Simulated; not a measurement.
Field gradients at the nuclei in Ti6Ge5 at a changed volume

The cell is a measured structure from the Crystallography Open Database (COD), relaxed with PBE at fixed cell and then changed (volume scaled by 1.04, ions relaxed).

```yaml
crystal:
  lattice:
    - [-4.02933, 8.56880, 2.65093]
    - [4.02933, -8.56880, 2.65093]
    - [4.02933, 8.56880, -2.65093]
  atoms:
    - { symbol: Ti, position: [0.14143, 0.11253, 0.25396] }
    - { symbol: Ti, position: [0.85857, 0.88747, 0.74604] }
    - { symbol: Ti, position: [0.64143, 0.38747, 0.02890] }
    - { symbol: Ti, position: [0.35857, 0.61253, 0.97110] }
    - { symbol: Ti, position: [0.43731, 0.24184, 0.67915] }
    - { symbol: Ti, position: [0.56269, 0.75816, 0.32085] }
    - { symbol: Ti, position: [0.93731, 0.25816, 0.19547] }
    - { symbol: Ti, position: [0.06269, 0.74184, 0.80453] }
    - { symbol: Ti, position: [0.05845, 0.75000, 0.30845] }
    - { symbol: Ti, position: [0.44155, 0.75000, 0.69155] }
    - { symbol: Ti, position: [0.94155, 0.25000, 0.69155] }
    - { symbol: Ti, position: [0.55845, 0.25000, 0.30845] }
    - { symbol: Ge, position: [0.28935, 0.29980, 0.58914] }
    - { symbol: Ge, position: [0.71065, 0.70020, 0.41086] }
    - { symbol: Ge, position: [0.78935, 0.20020, 0.98955] }
    - { symbol: Ge, position: [0.21065, 0.79980, 0.01045] }
    - { symbol: Ge, position: [0.06837, 0.40220, 0.47057] }
    - { symbol: Ge, position: [0.93163, 0.59780, 0.52943] }
    - { symbol: Ge, position: [0.56837, 0.09780, 0.66618] }
    - { symbol: Ge, position: [0.43163, 0.90220, 0.33382] }
    - { symbol: Ge, position: [0.75000, 0.75000, 0.00000] }
    - { symbol: Ge, position: [0.25000, 0.25000, 0.00000] }
```

Atoms are numbered from 1 in the order listed; like atoms form one site, named after its first atom.

The numbers come from a DFT calculation (PBE, plane waves and PAW, scalar-relativistic, 420 eV cutoff, Γ-centred 8×8×8 k-points, Fermi–Dirac smearing 0.05 eV).

V_zz is the principal component of the electric field gradient with the largest magnitude, η = (V_xx − V_yy)/V_zz and C_Q = eQV_zz/h. Directions are in the Cartesian axes of the cell vectors above, for the atom listed; none is given where the gradient is under 0.02 or η is above 0.95.

```tsv
site	first atom	first shell	V_zz (10²¹ V/m²)	η	direction of V_zz (x, y, z)
Ti1	1	7 Ge at 2.65–2.99 Å; also 7 Ti at 3.20–3.28 Å	2.04	0.56	0.34 0.94 0.00
Ti5	5	7 Ge at 2.53–2.90 Å; also 4 Ti at 3.20–3.23 Å	-2.44	0.64	-0.54 0.84 0.00
Ti9	9	6 Ge at 2.61–2.78 Å, 2 Ti at 2.65 Å	-3.20	0.87	-0.12 0.00 0.99
Ge13	13	9 Ti at 2.58–2.99 Å, 2 Ge at 3.08 Å	-10.82	0.57	0.72 -0.69 0.00
Ge17	17	7 Ti at 2.53–2.90 Å, 3 Ge at 2.82–3.08 Å; also 2 Ge at 3.54 Å	-10.92	0.13	0.61 0.79 0.00
Ge21	21	2 Ge at 2.65 Å, 8 Ti at 2.69–2.91 Å	-9.73	0.92	1.00 0.00 0.00
```

At Ge17 V_zz points along its shortest bond, to Ti (within 11°).

The run finds no gap above 0.1 eV (a metal, or nearly one), so the gradients can move by 10 % or more with the k-mesh.

Time and hardware: the run behind this (22 atoms in its input) took 4.9 min on 4 threads of Arm Neoverse V2, with a peak memory of 5 GiB. The command was `dft run input.yaml --threads 4 --pin off --max-ram 8192MiB --backend cpu --events-out ev --progress --plain --runs-dir out`. The host was shared with other jobs. The program was a development build.
